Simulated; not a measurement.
# FeAs, rocksalt type: two electronic states of one cell

An SCF can end in more than one state. Here FeAs, rocksalt type, a structure type of another compound, with these elements put in, is run from each state found earlier: which lies lowest, and what else changes?

Computed, not measured: unnamed code, DFT, r2SCAN, with U_eff = 4.06 eV on atom 1 d, plane waves, PAW.

## Step 1: The structure

Symmetry: Fm-3m, No. 225, cubic system. Conventional cell: a = 5.274 Å, b = 5.274 Å, c = 5.274 Å, α = 90.00°, β = 90.00°, γ = 90.00°. Around Fe (site symmetry m-3m) lie 6 As at 2.64 Å. As (site symmetry m-3m) is surrounded by 6 Fe at 2.64 Å.

The coordinates stand in the input below.

The states: A, Fe1 up (collinear spin); B, Fe1 up (collinear spin). Each run reads its own saved solution as saved_state.

## Step 2: Run from state A

input.yaml

```yaml
crystal:
  lattice:
    - [0.0, 2.63693569, 2.63693569]
    - [2.63693569, 0.0, 2.63693569]
    - [2.63693569, 2.63693569, 0.0]
  symmetry: { detect: false, time_reversal: true }
  atoms:
    - { symbol: Fe, position: [0.0, 0.0, 0.0], spin: 5.0 }
    - { symbol: As, position: [0.5, 0.5, 0.5] }
kpoints:
  mp_grid: { grid: [8, 8, 8], shift: [0, 0, 0] }
  band_path:
    path:
      - [0.0, 0.0, 0.0]
      - [0.5, 0.0, 0.5]
      - [0.625, 0.25, 0.625]
      - [0.375, 0.375, 0.75]
      - [0.0, 0.0, 0.0]
      - [0.5, 0.5, 0.5]
      - [0.5, 0.25, 0.75]
      - [0.5, 0.0, 0.5]
    npoints: 8
magnetization:
  spin_polarized: true
scf:
  occupations: { method: gaussian, width: 0.0573 }
  lower_state_search: "off"
  max_iter: 200
hamiltonian:
  pseudopotentials: { kind: paw }
  xc: r2scan
  hubbard:
    projectors: all-electron-ortho-atomic
    sites: [{ l: d, u_eff: 4.06, site: 0 }]
basis:
  ecutwfc: 500
  fft_grid_basis: typed
output:
  forces: true
  stress: true
  eigenvalues: true
  bader: true
  populations: true
  elf: true
  write_potential: true
  volumetric_format: npy
  dos:
    e_range: [-12, 8]
    de: 0.05
    projected: { site_lists: { As: [As], Fe: [Fe] } }
checkpoint:
  read: saved_state
```

The program printed:

```text
Warning: RAYON_NUM_THREADS=1 ignored (pool sized by the plan → 1); use --threads N
Fe: projections on atomic orbitals take those of the free atom [Ne] 3s2 3p6 3d6 4s2, of charge +0.00 (hamiltonian.pseudopotentials.projection_atoms); the dataset's partial waves leave at most 1.1e-6 of an orbital's norm unspanned inside its sphere
As: projections on atomic orbitals take those of the free atom [Ar] 3d10 4s2 4p3, of charge +0.00 (hamiltonian.pseudopotentials.projection_atoms); the dataset's partial waves leave at most 1.7e-6 of an orbital's norm unspanned inside its sphere
Engine: dft, x86_64-unknown-linux-gnu
Pseudopotentials: kind: paw
Pseudopotential: Fe, paw, valence charge 16, recommended cutoff 500 eV (meta_gga), Fe.paw
Pseudopotential: As, paw, valence charge 15, recommended cutoff 500 eV (meta_gga), As.paw
Functional definition: r2SCAN
  parameter k0 = 0.174
  parameter k1 = 0.065
  parameter a1 = 4.9479
  exchange = r2scan_x(k0 = k0, k1 = k1, a1 = a1)
  correlation = r2scan_c
Crystal: 2 atoms, lattice volume = 36.671 Å³
Basis set: ecut = 500 eV, 941 PW (Γ), exchange–correlation on 120×120×120 points (64 copies of the dense FFT grid, shifted against one another)
Bands: 22, of which v1, the nominal top of the filled ones, is band 16 counted from 1 (15 counted from 0)
Symmetry: 1 space group operations
k-points: 260 of 512 (time reversal used)
Non-local potential: Fe, projectors of the file, l = 0: 3, l = 1: 2, l = 2: 3, l = 3: 1
Non-local potential: As, projectors of the file, l = 0: 2, l = 1: 2, l = 2: 3, l = 3: 1
PAW form: soft (Blöchl's): semilocal exchange-correlation on the pseudo side does not see the compensation charge
PAW frozen core: Fe, regenerated for the run's functional (the file was generated under x = pbe(κ = 0.804, μ = 0.2195149727645171), c = pbe(β = 0.06672455060314922))
PAW frozen core: As, regenerated for the run's functional (the file was generated under x = pbe(κ = 0.804, μ = 0.2195149727645171), c = pbe(β = 0.06672455060314922))
PAW one-centre angular grid: Fe, 590 points (default); XC on 160 Gauss nodes
PAW one-centre angular grid: As, 590 points (default); XC on 160 Gauss nodes
Initial density: read from a saved state, or passed on in memory by an earlier SCF of this step, an earlier step, the calling program or the single point that the run made first
Starting moments: Σ|m| = 5 μB on 1 of 2 sites; this step starts from the density that it was given
Initial wavefunctions: pseudopotential atomic-orbital guess
Functional: x = r2scan, c = r2scan; τ floored in thin density (d = 2e-4 eV/Å³)
iter 1 solved again at ethr=2.69e-5 eV; its pass at ethr=3.10e-3 eV (dr2=8.34e-3 eV) is discarded
SCF iter   1: F=-9348.595521 eV  HF=-9348.314806 eV  |F-HF|=2.81e-1  |Δ(HF+E_count)|=         —  Δρ=1.86e-2 (↑2.86e-3 ↓1.86e-2)  dr2=8.33e-3  dr2_τ=1.13e-3  dr2_m=3.22e-2  M=3.110 μB ∫|m|=3.951 μB  β_m=0.30  ethr=2.69e-5  ⟨swp⟩=1.6  Hψ=66420  notcnv=0
preconditioner: auto → Kerker (q_TF=auto, 2.653 Å⁻¹)  [metal: Δε(μ)=0.001 eV  Ē_g=11.324 eV  σ=0.057 eV  W_gap=0.01  n_scr=14 (ndim 8)  ℏωp=22.1 eV  f_vac=0.002  D(μ)=0.65/eV (n_scr^D=0)]
spin=Collinear: Kerker preconditioning applied to the charge; magnetization (m = ρ↑ − ρ↓) channel mixes plain (no charge-response kernel on spin).
SCF iter   2: F=-9348.617712 eV  HF=-9348.360095 eV  |F-HF|=2.58e-1  |Δ(HF+E_count)|=   4.53e-2  Δρ=1.32e-2 (↑2.01e-3 ↓1.32e-2)  dr2=3.78e-3  dr2_τ=7.92e-3  dr2_m=1.61e-2  M=3.102 μB ∫|m|=3.963 μB  β_m=0.30  ethr=2.69e-5  ⟨swp⟩=2.6  Hψ=26178  notcnv=0  defer=4  κ⁻¹=1.0e0(r=1)
SCF iter   3: F=-9348.625232 eV  HF=-9348.507142 eV  |F-HF|=1.18e-1  |Δ(HF+E_count)|=   1.47e-1  Δρ=7.70e-3 (↑2.43e-3 ↓7.70e-3)  dr2=7.63e-4  dr2_τ=2.83e-3  dr2_m=8.29e-3  M=3.095 μB ∫|m|=3.971 μB  β_m=1.00  ethr=1.22e-5  ⟨swp⟩=2.0  Hψ=22633  notcnv=0  defer=10  κ⁻¹=2.5e-1(r=2)
SCF iter   4: F=-9348.632635 eV  HF=-9348.631430 eV  |F-HF|=1.21e-3  |Δ(HF+E_count)|=   1.24e-1  Δρ=7.68e-4 (↑4.54e-4 ↓7.68e-4)  dr2=1.16e-4  dr2_τ=2.02e-5  dr2_m=3.20e-5  M=3.091 μB ∫|m|=3.977 μB  β_m=1.00  ethr=2.46e-6  ⟨swp⟩=2.5  Hψ=26377  notcnv=0  defer=11  κ⁻¹=1.9e-2(r=3)
SCF iter   5: F=-9348.632776 eV  HF=-9348.632597 eV  |F-HF|=1.79e-4  |Δ(HF+E_count)|=   1.17e-3  Δρ=2.82e-4 (↑2.46e-4 ↓2.82e-4)  dr2=2.27e-5  dr2_τ=3.99e-6  dr2_m=2.21e-6  M=3.090 μB ∫|m|=3.979 μB  β_m=1.20  ethr=3.75e-7  ⟨swp⟩=2.0  Hψ=21309  notcnv=0  defer=11
Mixer restart at iter 5: flushing history
spin-set hold released at iteration 5 (site moments contracting): the magnetisation degrees of freedom join the quasi-Newton model from the next iteration; the mixer history was flushed
SCF iter   6: F=-9348.632785 eV  HF=-9348.632695 eV  |F-HF|=8.98e-5  |Δ(HF+E_count)|=   9.82e-5  Δρ=1.92e-4 (↑1.88e-4 ↓1.92e-4)  dr2=1.57e-5  dr2_τ=2.04e-6  dr2_m=8.26e-8  M=3.089 μB ∫|m|=3.980 μB  β_m=1.20  ethr=7.32e-8  ⟨swp⟩=2.0  Hψ=14811  notcnv=0  defer=11  κ⁻¹=1.0e0(r=1)
SCF iter   7: F=-9348.632793 eV  HF=-9348.632782 eV  |F-HF|=1.05e-5  |Δ(HF+E_count)|=   8.74e-5  Δρ=7.71e-5 (↑7.54e-5 ↓7.71e-5)  dr2=4.14e-6  dr2_τ=2.23e-7  dr2_m=9.61e-8  M=3.089 μB ∫|m|=3.981 μB  β_m=1.20  ethr=5.06e-8  ⟨swp⟩=2.0  Hψ=17151  notcnv=0  defer=11  κ⁻¹=2.1e-1(r=2)
SCF iter   8: F=-9348.632795 eV  HF=-9348.632793 eV  |F-HF|=2.13e-6  |Δ(HF+E_count)|=   1.08e-5  Δρ=4.07e-5 (↑3.35e-5 ↓4.07e-5)  dr2=6.85e-7  dr2_τ=4.27e-8  dr2_m=3.91e-8  M=3.089 μB ∫|m|=3.980 μB  β_m=1.20  ethr=1.34e-8  ⟨swp⟩=2.0  Hψ=19493  notcnv=0  defer=11  κ⁻¹=3.9e-2(r=3)
SCF iter   9: F=-9348.632796 eV  HF=-9348.632794 eV  |F-HF|=1.22e-6  |Δ(HF+E_count)|=   1.23e-6  Δρ=3.37e-5 (↑2.69e-5 ↓3.37e-5)  dr2=5.48e-7  dr2_τ=2.11e-8  dr2_m=1.02e-8  M=3.089 μB ∫|m|=3.980 μB  β_m=1.20  ethr=2.21e-9  ⟨swp⟩=1.7  Hψ=12556  notcnv=0  defer=11  κ⁻¹=2.5e-3(r=4)
SCF iter  10: F=-9348.632797 eV  HF=-9348.632796 eV  |F-HF|=4.46e-7  |Δ(HF+E_count)|=   1.71e-6  Δρ=2.26e-5 (↑1.45e-5 ↓2.26e-5)  dr2=1.74e-7  dr2_τ=2.30e-9  dr2_m=7.54e-9  M=3.089 μB ∫|m|=3.980 μB  β_m=1.20  ethr=1.77e-9  ⟨swp⟩=2.0  Hψ=19329  notcnv=0  defer=11  κ⁻¹=8.0e-4(r=5)
SCF iter  11: F=-9348.632797 eV  HF=-9348.632797 eV  |F-HF|=4.11e-7  |Δ(HF+E_count)|=   5.34e-7  Δρ=2.16e-5 (↑1.35e-5 ↓2.16e-5)  dr2=1.33e-7  dr2_τ=1.58e-9  dr2_m=5.95e-9  M=3.089 μB ∫|m|=3.980 μB  β_m=1.20  ethr=3.23e-10  ⟨swp⟩=7.3  Hψ=59097  notcnv=0  κ⁻¹=2.7e-4(r=6)
SCF iter  12: F=-9348.632798 eV  HF=-9348.632797 eV  |F-HF|=4.04e-7  |Δ(HF+E_count)|=   6.25e-7  Δρ=2.11e-5 (↑1.31e-5 ↓2.11e-5)  dr2=1.17e-7  dr2_τ=1.45e-9  dr2_m=5.85e-9  M=3.089 μB ∫|m|=3.980 μB  β_m=1.20  ethr=4.30e-10  ⟨swp⟩=2.0  Hψ=19135  notcnv=0  κ⁻¹=1.1e-4(r=7)
SCF iter  13: F=-9348.632798 eV  HF=-9348.632798 eV  |F-HF|=3.91e-7  |Δ(HF+E_count)|=   6.40e-7  Δρ=2.10e-5 (↑1.28e-5 ↓2.10e-5)  dr2=1.15e-7  dr2_τ=1.30e-9  dr2_m=5.74e-9  M=3.089 μB ∫|m|=3.980 μB  β_m=1.20  ethr=3.77e-10  ⟨swp⟩=2.0  Hψ=19114  notcnv=0  κ⁻¹=3.1e-5(r=8)
SCF iter  14: F=-9348.632799 eV  HF=-9348.632798 eV  |F-HF|=3.92e-7  |Δ(HF+E_count)|=   2.73e-7  Δρ=2.09e-5 (↑1.28e-5 ↓2.09e-5)  dr2=1.14e-7  dr2_τ=1.33e-9  dr2_m=5.63e-9  M=3.089 μB ∫|m|=3.980 μB  β_m=1.20  ethr=3.70e-10  ⟨swp⟩=1.0  Hψ=11449  notcnv=0  κ⁻¹=1.0e-5(r=8)
SCF iter  15: F=-9348.632800 eV  HF=-9348.632800 eV  |F-HF|=3.80e-7  |Δ(HF+E_count)|=   1.82e-6  Δρ=2.09e-5 (↑1.27e-5 ↓2.09e-5)  dr2=1.16e-7  dr2_τ=1.26e-9  dr2_m=5.82e-9  M=3.089 μB ∫|m|=3.980 μB  β_m=1.20  ethr=3.66e-10  ⟨swp⟩=2.0  Hψ=19495  notcnv=0  κ⁻¹=1.0e-5(r=8)
SCF iter  16: F=-9348.632802 eV  HF=-9348.632801 eV  |F-HF|=3.80e-7  |Δ(HF+E_count)|=   1.33e-6  Δρ=2.07e-5 (↑1.29e-5 ↓2.07e-5)  dr2=1.17e-7  dr2_τ=1.42e-9  dr2_m=5.50e-9  M=3.089 μB ∫|m|=3.980 μB  β_m=1.20  ethr=3.66e-10  ⟨swp⟩=2.0  Hψ=19487  notcnv=0  κ⁻¹=2.6e-4(r=8)
SCF iter  17: F=-9348.632803 eV  HF=-9348.632803 eV  |F-HF|=3.77e-7  |Δ(HF+E_count)|=   1.69e-6  Δρ=2.04e-5 (↑1.28e-5 ↓2.04e-5)  dr2=1.14e-7  dr2_τ=1.43e-9  dr2_m=5.14e-9  M=3.089 μB ∫|m|=3.980 μB  β_m=1.20  ethr=3.66e-10  ⟨swp⟩=2.0  Hψ=19493  notcnv=0  κ⁻¹=2.4e-4(r=8)
SCF iter  18: F=-9348.632812 eV  HF=-9348.632812 eV  |F-HF|=3.48e-7  |Δ(HF+E_count)|=   8.61e-6  Δρ=2.02e-5 (↑1.23e-5 ↓2.02e-5)  dr2=1.08e-7  dr2_τ=1.24e-9  dr2_m=5.91e-9  M=3.089 μB ∫|m|=3.980 μB  β_m=1.20  ethr=3.66e-10  ⟨swp⟩=3.0  Hψ=27385  notcnv=0  κ⁻¹=1.1e-3(r=8)
SCF iter  19: F=-9348.632817 eV  HF=-9348.632817 eV  |F-HF|=3.33e-7  |Δ(HF+E_count)|=   5.03e-6  Δρ=1.93e-5 (↑1.24e-5 ↓1.93e-5)  dr2=1.03e-7  dr2_τ=1.27e-9  dr2_m=4.80e-9  M=3.089 μB ∫|m|=3.980 μB  β_m=1.20  ethr=3.48e-10  ⟨swp⟩=3.0  Hψ=26596  notcnv=0  κ⁻¹=2.2e-3(r=8)
SCF iter  20: F=-9348.632832 eV  HF=-9348.632832 eV  |F-HF|=2.97e-7  |Δ(HF+E_count)|=   1.48e-5  Δρ=1.92e-5 (↑1.15e-5 ↓1.92e-5)  dr2=9.52e-8  dr2_τ=1.31e-9  dr2_m=7.25e-9  M=3.089 μB ∫|m|=3.980 μB  β_m=1.20  ethr=3.23e-10  ⟨swp⟩=10.4  Hψ=96233  notcnv=0  κ⁻¹=1.2e-3(r=8)
SCF iter  21: F=-9348.632837 eV  HF=-9348.632836 eV  |F-HF|=2.95e-7  |Δ(HF+E_count)|=   4.90e-6  Δρ=1.84e-5 (↑1.12e-5 ↓1.84e-5)  dr2=8.75e-8  dr2_τ=1.58e-9  dr2_m=5.60e-9  M=3.089 μB ∫|m|=3.980 μB  β_m=1.20  ethr=3.07e-10  ⟨swp⟩=9.7  Hψ=87314  notcnv=0  κ⁻¹=1.2e-3(r=8)
SCF iter  22: F=-9348.632856 eV  HF=-9348.632855 eV  |F-HF|=3.99e-7  |Δ(HF+E_count)|=   1.87e-5  Δρ=2.39e-5 (↑1.06e-5 ↓2.39e-5)  dr2=1.07e-7  dr2_τ=3.54e-9  dr2_m=2.62e-8  M=3.089 μB ∫|m|=3.980 μB  β_m=1.20  ethr=2.82e-10  ⟨swp⟩=11.0  Hψ=97002  notcnv=0  κ⁻¹=4.1e-4(r=8)
SCF iter  23: F=-9348.632855 eV  HF=-9348.632855 eV  |F-HF|=4.09e-7  |Δ(HF+E_count)|=   6.17e-7  Δρ=2.39e-5 (↑1.07e-5 ↓2.39e-5)  dr2=1.05e-7  dr2_τ=3.94e-9  dr2_m=2.64e-8  M=3.089 μB ∫|m|=3.980 μB  β_m=1.20  ethr=2.82e-10  ⟨swp⟩=2.0  Hψ=19455  notcnv=0  κ⁻¹=4.0e-4(r=8)
SCF iter  24: F=-9348.632856 eV  HF=-9348.632856 eV  |F-HF|=4.54e-7  |Δ(HF+E_count)|=   1.09e-6  Δρ=2.73e-5 (↑1.05e-5 ↓2.73e-5)  dr2=1.25e-7  dr2_τ=3.53e-9  dr2_m=4.04e-8  M=3.089 μB ∫|m|=3.980 μB  β_m=1.20  ethr=2.82e-10  ⟨swp⟩=2.0  Hψ=19505  notcnv=0  κ⁻¹=4.6e-4(r=8)
SCF iter  25: F=-9348.632875 eV  HF=-9348.632870 eV  |F-HF|=4.35e-6  |Δ(HF+E_count)|=   1.48e-5  Δρ=1.05e-4 (↑9.30e-6 ↓1.05e-4)  dr2=9.99e-7  dr2_τ=2.73e-8  dr2_m=9.17e-7  M=3.089 μB ∫|m|=3.980 μB  β_m=1.20  ethr=2.82e-10  ⟨swp⟩=4.0  Hψ=30418  notcnv=0  κ⁻¹=2.5e-5(r=8)
SCF iter  26: F=-9348.632876 eV  HF=-9348.632871 eV  |F-HF|=5.38e-6  |Δ(HF+E_count)|=   6.06e-8  Δρ=1.18e-4 (↑9.40e-6 ↓1.18e-4)  dr2=1.24e-6  dr2_τ=3.35e-8  dr2_m=1.15e-6  M=3.089 μB ∫|m|=3.980 μB  β_m=1.20  ethr=2.82e-10  ⟨swp⟩=3.2  Hψ=23897  notcnv=0  κ⁻¹=1.8e-5(r=8)
SCF iter  27: F=-9348.632876 eV  HF=-9348.632871 eV  |F-HF|=5.43e-6  |Δ(HF+E_count)|=   3.58e-7  Δρ=1.17e-4 (↑1.02e-5 ↓1.17e-4)  dr2=1.20e-6  dr2_τ=3.22e-8  dr2_m=1.14e-6  M=3.089 μB ∫|m|=3.980 μB  β_m=1.20  ethr=2.82e-10  ⟨swp⟩=2.0  Hψ=19494  notcnv=0  κ⁻¹=1.9e-5(r=8)
SCF iter  28: F=-9348.632876 eV  HF=-9348.632871 eV  |F-HF|=5.70e-6  |Δ(HF+E_count)|=   7.80e-8  Δρ=1.20e-4 (↑1.03e-5 ↓1.20e-4)  dr2=1.26e-6  dr2_τ=3.39e-8  dr2_m=1.20e-6  M=3.089 μB ∫|m|=3.980 μB  β_m=1.20  ethr=2.82e-10  ⟨swp⟩=2.0  Hψ=19360  notcnv=0  κ⁻¹=2.2e-5(r=8)
SCF iter  29: F=-9348.632861 eV  HF=-9348.632861 eV  |F-HF|=3.67e-7  |Δ(HF+E_count)|=   9.98e-6  Δρ=2.18e-5 (↑1.06e-5 ↓2.18e-5)  dr2=8.73e-8  dr2_τ=3.63e-9  dr2_m=2.42e-8  M=3.089 μB ∫|m|=3.980 μB  β_m=1.20  ethr=2.82e-10  ⟨swp⟩=7.0  Hψ=87909  notcnv=0  κ⁻¹=6.6e-6(r=8)
SCF iter  30: F=-9348.632863 eV  HF=-9348.632863 eV  |F-HF|=2.23e-7  |Δ(HF+E_count)|=   2.26e-6  Δρ=1.59e-5 (↑9.19e-6 ↓1.59e-5)  dr2=5.97e-8  dr2_τ=2.64e-9  dr2_m=8.41e-9  M=3.089 μB ∫|m|=3.980 μB  β_m=1.20  ethr=2.82e-10  ⟨swp⟩=8.9  Hψ=74432  notcnv=0  κ⁻¹=6.3e-6(r=8)
SCF iter  31: F=-9348.632868 eV  HF=-9348.632868 eV  |F-HF|=1.14e-7  |Δ(HF+E_count)|=   4.71e-6  Δρ=1.16e-5 (↑7.36e-6 ↓1.16e-5)  dr2=3.72e-8  dr2_τ=7.17e-10  dr2_m=2.79e-9  M=3.089 μB ∫|m|=3.980 μB  β_m=1.20  ethr=1.93e-10  ⟨swp⟩=10.3  Hψ=94476  notcnv=0  κ⁻¹=7.3e-6(r=8)
SCF iter  32: F=-9348.632872 eV  HF=-9348.632871 eV  |F-HF|=8.28e-8  |Δ(HF+E_count)|=   3.63e-6  Δρ=9.81e-6 (↑6.47e-6 ↓9.81e-6)  dr2=2.92e-8  dr2_τ=3.51e-10  dr2_m=1.65e-9  M=3.089 μB ∫|m|=3.980 μB  ethr=1.20e-10  ⟨swp⟩=10.2  Hψ=92364  notcnv=0
SCF 1 converged in 32 iterations: F = -9348.632872 eV  dr2 = 2.92e-8
  Residual-converged pass: ⟨swp⟩=1.0  Hψ=13554  notcnv=0  max |occ|·‖R‖ = 7.1e-9 eV (tolerance 1.0e-8 eV)  dr2=2.92e-8  dr2_τ=3.51e-10  dr2_m=1.65e-9  dr2_onsite=8.43e-8  max |Δocc| = 3.2e-13
NSCF: frozen V_eff on 57 k-points
this state was not tested for a lower state beside it, because the mixer in use, unlike msr1, does not test its closes by its own steps (another_mixer; see scf.mixing.algorithm and scf.lower_state_search)
SCF converged after 32 iterations
Magnetization: 3.0889 μB (17.0445 up, 13.9555 down)
Absolute magnetization: 3.9765 μB (∫|ρ↑−ρ↓|, with the PAW one-centre terms)
Spin contamination: 0.4231 ħ² per cell (⟨S²⟩ above its minimum at these occupations)
Per-site moments (μB) at R_I (Å): [(3.427794664042947, 1.087735972125), (-0.2982281270208293, 1.087735972125)]
Free energy (F): -9348.632872 eV
Harris-Foulkes:  -9348.632871 eV  (|F-HF|=8.28e-8)
Internal energy: -9348.632094 eV  (E = F + TS)
E sigma→0 (E₀):  -9348.632483 eV
Entropy (-TS):   -0.000777 eV (-0.389 meV/atom)
Fermi energy:    11.533660 eV
--- Per-component energies (eV) ---
  E_band       = -582.454359
  E_kinetic    = 444.070740
  E_local      = -4189.286160  (includes V_loc(G=0)·N_el)
  E_nonlocal   = -437.908409
  E_hartree    = 1975.458515
  E_xc         = -184.252702
  E_vxc        = -247.251375  (∫ρ·V_xc dr)
  E_hubbard    = 0.941104  (on-site DFT+U / exact-exchange correction)
  E_vhub       = -11.030222  (the Hubbard potential's part of the band-sum identity)
  E_paw        = -3231.144308  (= ΣΔE_a)
  E_vpaw       = -107.932758  (= ΣTr[D̂ρ^β])
  E_aug_tail   = 0.000254  (compensation charges beyond the density's cutoff)
  E_vtau       = 15.965579  (kinetic-family band-sum trace: ∫τ·v_τ [+ j·A + Jᵃ·Aᵃ] dr)
  E_ewald      = -3724.764245
  E_core_change = -1.746883  (= ΣΔE_core)
  E_smearing   = -0.000777  (= −TS)
  E_closure    = 0.000000  (closes the sum)
  Σ components = -9348.632872   (vs F -9348.632872, Δ=0.00e0)
--- Forces (eV/Å), atoms counted from 1 ---
  atom   1  Fe    -0.00000029    -0.00000018    -0.00000009
  atom   2  As    -0.00000006     0.00000000     0.00000003
  max |Σ_I F_I| component: 3.55e-7 eV/Å
--- Stress (GPa, compression-positive) ---
       -3.702025       0.000915      -0.025232
        0.000966       1.083017      -0.000072
       -0.026827      -0.000232       1.080899
  P = ⅓ Tr σ = -0.5127 GPa (-5.127 kbar)
--- Band table (eV; the first three rows and the last of 520) ---
  k-point 0 ↑: bands = ["-81.9173", "-47.6070", "-46.1045", "-46.1036", "-24.1956", "-24.1808", "-24.1761", "-24.1761", "-24.1640", "-1.2028", "5.0157", "5.0160", "5.2728", "5.7830", "6.6546", "12.6550", "12.9161", "12.9162", "16.3313", "21.2075", "21.2076", "21.6927"]
  k-point 1 ↑: bands = ["-81.9173", "-47.6072", "-46.1046", "-46.1040", "-24.1953", "-24.1805", "-24.1759", "-24.1757", "-24.1637", "-0.9878", "4.9978", "5.0416", "5.2182", "5.7244", "6.6566", "11.3816", "12.8630", "13.0177", "17.3774", "20.3839", "21.1468", "21.3170"]
  k-point 2 ↑: bands = ["-81.9172", "-47.6078", "-46.1050", "-46.1048", "-24.1946", "-24.1799", "-24.1752", "-24.1746", "-24.1629", "-0.3788", "4.8938", "5.0793", "5.1022", "5.6177", "6.6392", "9.2487", "13.1495", "13.2903", "17.3304", "19.6541", "19.7242", "21.2896"]
  k-point 259 ↓: bands = ["-76.7485", "-41.7938", "-41.4057", "-41.4022", "-24.2393", "-24.2361", "-24.2260", "-24.2247", "-24.2224", "0.4147", "5.5568", "8.8684", "10.1269", "10.3249", "14.5178", "14.5908", "15.7682", "16.5147", "17.3242", "18.3377", "18.3802", "23.2532"]
Occupation matrices written to <dir>
--- Löwdin populations: 2 sites ---
  site symbol       q [e]    m [muB]
     0     Fe     14.9910     3.5490
     1     As     15.8898    -0.4780
  spilling = 0.003846 (of n_electrons = 31.000000)
--- Bader charges: 2 sites ---
  site symbol  charge [e]  shift [e]    m [muB]
     0     Fe      0.8554     0.0020     3.5121
     1     As     -0.8554     0.0020    -0.4232
  estimated error of the sums over rays = 2.7e-4 e
```

It took 5.5 min on 1 thread of an x86-64 CPU, shared host; peak memory 1 GiB.

## Step 3: What state A looks like

States per cell by energy window, from dos.tsv and pdos.tsv (tetrahedra; eV from the Fermi level):

```
from    to  total    up  down  As p  Fe s  Fe d
-8.0  -7.0   0.02  0.02  0.00  0.01  0.00  0.02
-7.0  -6.0   2.96  2.96  0.00  0.20  0.02  2.72
-6.0  -5.0   1.46  1.28  0.18  0.25  0.05  1.12
-5.0  -4.0   1.37  0.74  0.63  0.52  0.06  0.73
-4.0  -3.0   1.29  0.67  0.62  0.63  0.10  0.48
-3.0  -2.0   1.25  0.37  0.88  0.65  0.07  0.47
-2.0  -1.0   1.80  0.46  1.34  1.09  0.05  0.61
-1.0   0.0   0.85  0.53  0.31  0.65  0.02  0.13
 0.0   1.0   0.53  0.49  0.04  0.45  0.01  0.04
 1.0   2.0   1.04  0.43  0.61  0.43  0.04  0.50
 2.0   3.0   1.34  0.09  1.25  0.14  0.07  1.04
 3.0   4.0   1.73  0.12  1.61  0.15  0.14  1.35
 4.0   5.0   0.83  0.24  0.60  0.14  0.15  0.37
```

Gathered by element (positive charge: electrons given up): Löwdin charges also hold the electrons that the projection spills.

```
element  atoms  Bader charge (e)  Bader volume (Å³)  Löwdin charge (e)  Bader moment, size (μB)
     Fe      1             +0.86               12.7              +1.01                     3.51
     As      1             -0.86               24.0              -0.89                     0.42
```

The Löwdin projection spills 0.4 % of the electrons and depends on the orbitals chosen; where it disagrees with Bader's partition, neither is an observable.

Eigenvalues of the corrected shells' occupation matrices:

```
atom  shell  spin               eigenvalues
 Fe1      d    up  0.96 0.97 0.99 1.00 1.00
 Fe1      d  down  0.04 0.04 0.12 0.26 0.99
```

The main site moments: Fe1 up.

[end of part 1 of 2]
